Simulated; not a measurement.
Geometry optimisation: input, command and trajectory.

```yaml
crystal:
  lattice:
    - [0.0, 3.7332798157, 3.7332798157]
    - [3.7332798157, 0.0, 3.7332798157]
    - [3.7332798157, 3.7332798157, 0.0]
  atoms:
    - { symbol: Ni, position: [0.0, 0.0, 0.0] }
    - { symbol: Ni, position: [0.25, 0.25, 0.25] }
    - { symbol: S, position: [0.625, 0.625, 0.625] }
    - { symbol: S, position: [0.125, 0.625, 0.625] }
    - { symbol: S, position: [0.625, 0.625, 0.125] }
    - { symbol: S, position: [0.625, 0.125, 0.625] }
basis:
  ecutwfc: 420
kpoints:
  mp_grid: { grid: [4, 4, 4] }
hamiltonian:
  xc: pbe
scf:
  occupations: { method: gaussian, width: 0.1 }
  lower_state_search: "off"
output:
  forces: true
  stress: true
  eigenvalues: true
relax:
  adjacent_minimum: "off"
  f_tol: 0.04
  max_steps: 70
  cell: { stress_tol: 0.4 }
```

```bash
dft run input.yaml --threads 1 --pin off --max-ram 2560MiB --backend cpu --events-out ev --progress --plain --runs-dir out
```

All numbers below come from an electronic-structure code, DFT PBE, scalar-relativistic, plane waves, PAW.

Of 5 frames 5 are shown, positions in Å and forces in eV/Å; the SCF threshold varies from step to step. Steps run on the plane waves of an earlier cell, with a Pulay correction in the pressure. The basis is chosen afresh for the last frame, the zero of the energies, and at times for earlier ones too; energy and pressure step there, also at an unchanged geometry.

```xyz
6
Lattice="0.0000 3.7333 3.7333 3.7333 0.0000 3.7333 3.7333 3.7333 0.0000" Properties=species:S:1:pos:R:3:forces:R:3 pbc="T T T" step=1 free_energy_over_end_meV_per_atom=53.25 pressure_GPa=-6.87
Ni    0.0000    0.0000    0.0000    0.0000    0.0000    0.0000
Ni    1.8666    1.8666    1.8666    0.0000    0.0000    0.0000
S     4.6666    4.6666    4.6666    0.0000    0.0000    0.0000
S     4.6666    2.8000    2.8000    0.0000    0.0000    0.0000
S     2.8000    2.8000    4.6666    0.0000    0.0000    0.0000
S     2.8000    4.6666    2.8000    0.0000    0.0000    0.0000
6
Lattice="0.0000 3.6217 3.6217 3.6217 0.0000 3.6217 3.6217 3.6217 0.0000" Properties=species:S:1:pos:R:3:forces:R:3 pbc="T T T" step=2 free_energy_over_end_meV_per_atom=5.95 pressure_GPa=-2.77
Ni    0.0000    0.0000    0.0000    0.0000    0.0000    0.0000
Ni    1.8109    1.8109    1.8109    0.0000    0.0000    0.0000
S     4.5272    4.5272    4.5272    0.0000    0.0000    0.0000
S     4.5272    2.7163    2.7163    0.0000    0.0000    0.0000
S     2.7163    2.7163    4.5272    0.0000    0.0000    0.0000
S     2.7163    4.5272    2.7163    0.0000    0.0000    0.0000
6
Lattice="0.0000 3.5535 3.5535 3.5535 0.0000 3.5535 3.5535 3.5535 0.0000" Properties=species:S:1:pos:R:3:forces:R:3 pbc="T T T" step=3 free_energy_over_end_meV_per_atom=0.03 pressure_GPa=0.84
Ni    0.0000    0.0000    0.0000    0.0000    0.0000    0.0000
Ni    1.7767    1.7767    1.7767    0.0000    0.0000    0.0000
S     4.4419    4.4419    4.4419    0.0000    0.0000    0.0000
S     4.4419    2.6651    2.6651    0.0000    0.0000    0.0000
S     2.6651    2.6651    4.4419    0.0000    0.0000    0.0000
S     2.6651    4.4419    2.6651    0.0000    0.0000    0.0000
6
Lattice="0.0000 3.5680 3.5680 3.5680 0.0000 3.5680 3.5680 3.5680 0.0000" Properties=species:S:1:pos:R:3:forces:R:3 pbc="T T T" step=4 free_energy_over_end_meV_per_atom=-0.42 pressure_GPa=-0.01
Ni    0.0000    0.0000    0.0000    0.0000    0.0000    0.0000
Ni    1.7840    1.7840    1.7840    0.0000    0.0000    0.0000
S     4.4600    4.4600    4.4600    0.0000    0.0000    0.0000
S     4.4600    2.6760    2.6760    0.0000    0.0000    0.0000
S     2.6760    2.6760    4.4600    0.0000    0.0000    0.0000
S     2.6760    4.4600    2.6760    0.0000    0.0000    0.0000
6
Lattice="0.0000 3.5680 3.5680 3.5680 0.0000 3.5680 3.5680 3.5680 0.0000" Properties=species:S:1:pos:R:3:forces:R:3 pbc="T T T" step=5 free_energy_over_end_meV_per_atom=0.00 pressure_GPa=0.01
Ni    0.0000    0.0000    0.0000    0.0000    0.0000    0.0000
Ni    1.7840    1.7840    1.7840    0.0000    0.0000    0.0000
S     4.4600    4.4600    4.4600    0.0000    0.0000    0.0000
S     4.4600    2.6760    2.6760    0.0000    0.0000    0.0000
S     2.6760    2.6760    4.4600    0.0000    0.0000    0.0000
S     2.6760    4.4600    2.6760    0.0000    0.0000    0.0000
```

The start puts this composition into another compound's structure type, which needn't suit it. At the end the space group is Fd-3m (tolerance 0.05 Å).

Time: 13 s on 1 thread of Arm Neoverse V1 (shared host), peak memory 0.34 GiB.

The k mesh is coarse. Spin polarisation was left out, and a magnetic state may lie lower.